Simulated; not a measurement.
This input for AuCu3-type ThPb3 was spoiled on purpose:

```yaml
crystal:
  lattice:
    - [4.8942219803, 0.0, 0.0]
    - [0.0, 4.8942219803, 0.0]
    - [0.0, 0.0, 4.8942219803]
  atoms:
    - { symbol: Th, position: [0.0, 0.0, 0.0] }
    - { symbol: Pb, position: [0.0, 0.5, 0.5] }
    - { symbol: Pb, position: [0.5, 0.5, 0.0] }
    - { symbol: Pb, position: [0.5, 0.0, 0.5] }
basis:
  ecutwfc: "520 ev"
  ecutrho_ratio: 4
kpoints:
  mp_grid: { grid: [8, 8, 8] }
hamiltonian:
  xc: r2scan
scf:
  occupations: { method: gaussian, width: 0.05 }
  max_iter: 50
output:
  forces: true
  stress: true
```

Launched as:
```sh
dft run input.yaml --threads 4 --pin off --max-ram 6144MiB --backend cpu --events-out ev --progress --plain --runs-dir out
```

Task: What is wrong with it?

Result: A cutoff in the wrong unit. Against the sound input: basis.ecutwfc: 500 → "520 ev" (the cap on iterations is only a precaution).

What the program printed:

```
Error: YAML parse error: error: line 12 column 12: unknown unit factor `ev` — a unit is read by its exact case: `eV` is a unit here, `ev` is not
  --> <input>:12:12
   |
```

The input was refused before any iteration. It ran for 0.02 s on 4 threads of Arm Neoverse V2 (shared host), peak memory 0.021 GiB. The run before the change (r²SCAN, 500 eV, 8×8×8 mesh) gave:

```tsv
run	P (GPa)	gap on the mesh (eV)	cell moment (μB)	largest force component (eV/Å)
sound	0.0	metal	–	0.000
```

The start was a prototype's sites filled with these elements; the Crystallography Open Database holds the compound in this structure.
